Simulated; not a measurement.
Six crystals in the fcc structure, computed with r²SCAN (all-electron LAPW, point nucleus), no spin polarisation, no spin–orbit coupling, Fermi–Dirac smearing of 0.1 eV, k-spacing 0.18 to 0.19 Å⁻¹.

(1) Rank them by lattice constant, smallest first.
A. Lu
B. Ca
C. Pd
D. Sc
E. Nd
F. Cd

Results:

(1) C (3.910 Å), E (4.386 Å), F (4.429 Å), D (4.652 Å), A (4.888 Å), B (5.568 Å).

Model structures, not the usual forms at ambient conditions (metastable or hypothetical): Cd, Sc, Nd, Lu. The open f shell of Nd is treated without spin here, so this is a model state and not the ground state. With an open f shell the self-consistent state may not be the lowest one.
